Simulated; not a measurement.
All numbers below come from DFT PBE, scalar-relativistic, plane waves, PAW. Settings: cutoff 420 eV, Γ-centred meshes spaced at most about 0.3 Å⁻¹, and about 0.25 Å⁻¹ or finer for metals (2π included), Gaussian smearing. No spin polarisation.

These are static total energies at zero pressure.

Two relaxed structures of Cd4S:

A.

```
CELL_PARAMETERS angstrom
5.30923 0.00000 0.00000
0.00000 5.30923 0.00000
0.00000 0.00000 6.19266
ATOMIC_POSITIONS crystal
Cd 0.00000 0.50000 0.50000
Cd 0.50000 0.00000 0.50000
Cd 0.00000 0.00000 0.23241
Cd 0.00000 0.00000 0.76759
S 0.50000 0.50000 0.50000
```

B.

```
CELL_PARAMETERS angstrom
5.96522 0.00000 0.00000
-2.98261 5.16604 0.00000
0.00000 0.00000 5.07392
ATOMIC_POSITIONS crystal
Cd 0.50000 0.00000 0.00000
Cd 0.00000 0.50000 0.00000
Cd 0.50000 0.50000 0.00000
Cd 0.00000 0.00000 0.00000
S 0.00000 0.00000 0.50000
```

Question: Which would you expect to be lower, and how large is the difference?

Answer: A is lower, by 16 meV/atom. A has space group P4/mmm (No. 123), 34.9 Å³/atom and no gap on its mesh; B has space group P6/mmm (No. 191), 31.3 Å³/atom and no gap. Counting Cd atoms around S (those within 1.25 times the shortest such distance or 1.15 times the sum of covalent radii), A has S 4 and B has S 2. The lower one is the more open, so pressure narrows the difference. Even the lower one lies +0.12 eV/atom against the reference forms of the elements (uncorrected), so neither is stable at this level. In A, around Cd on a site of symmetry mmm lie 2 S at 2.65 Å and 4 Cd at 3.13 Å; around Cd on a site of symmetry 4mm lie 1 Cd at 2.88 Å, 4 Cd at 3.13 Å and 1 Cd at 3.31 Å; S has 4 Cd at 2.65 Å. In B, around Cd on a site of symmetry mmm lie 6 Cd at 2.98 Å; Cd on a site of symmetry 6/mmm is surrounded by 2 S at 2.54 Å and 6 Cd at 2.98 Å; S has 2 Cd at 2.54 Å. Both come from invented guesses.

For metals, differences of a few meV/atom aren't resolved. Cells relaxed within their symmetry can be saddle points.
